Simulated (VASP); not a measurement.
Crystal: Ti2Sn.

```xyz
6
Lattice="4.6500 0.0000 0.0000 -2.3250 4.0270 0.0000 0.0000 0.0000 5.7000" Properties=species:S:1:pos:R:3 pbc="T T T"
Ti    0.0000    0.0000    2.8500
Ti    0.0000    0.0000    0.0000
Ti    0.0000    2.6847    4.2750
Ti    2.3250    1.3423    1.4250
Sn    2.3250    1.3423    4.2750
Sn    0.0000    2.6847    1.4250
```

The cell was built by a generator and needn't be a form met in nature.

```yaml
Program: VASP 6.6.1
Task: relaxation of cell and atoms
Functional: PBE
Potentials_or_basis: VASP PAW PBE potentials, release 64 (Ti_sv, Sn_d)
Cutoff: 520 eV
k_mesh: 4 × 4 × 3
Occupations: gaussian, width 0.15 eV
Spin: no spin polarisation
```

At the start: pressure 4.6 GPa; volume 17.79 Å³/atom.

Question: How do energy, volume and symmetry change on relaxing?

Answer: Over 4 steps the energy falls by 15.8 meV/atom and the volume is 18.40 Å³/atom (+3.4 %); space group P6_3/mmc (No. 194, to 0.05 Å).

Step by step:
| step | energy change (eV) | largest force (eV/Å) | pressure (GPa) | volume (Å³) |
| --- | --- | --- | --- | --- |
| 1 | 0.0000 | 0.0000 | 4.59 | 106.74 |
| 2 | -0.0373 | 0.0000 | -3.96 | 114.76 |
| 3 | -0.0890 | 0.0000 | -0.66 | 111.16 |
| 4 | -0.0945 | 0.0000 | 0.02 | 110.38 |

Final structure:
```xyz
6
Lattice="4.7523 0.0000 0.0000 -2.3761 4.1156 0.0000 0.0000 0.0000 5.6435" Properties=species:S:1:pos:R:3 pbc="T T T"
Ti    0.0000    0.0000    2.8218
Ti    0.0000    0.0000    0.0000
Ti    0.0000    2.7437    4.2327
Ti    2.3761    1.3719    1.4109
Sn    2.3761    1.3719    4.2327
Sn    0.0000    2.7437    1.4109
```

The PBE cell relaxation behind this (6 atoms in its input) took 79 s of wall time on 2 MPI ranks of Intel Xeon Platinum 8488C (Sapphire Rapids). The command was `mpirun -np 2 vasp_std > vasp.out`. The host was shared with other jobs.
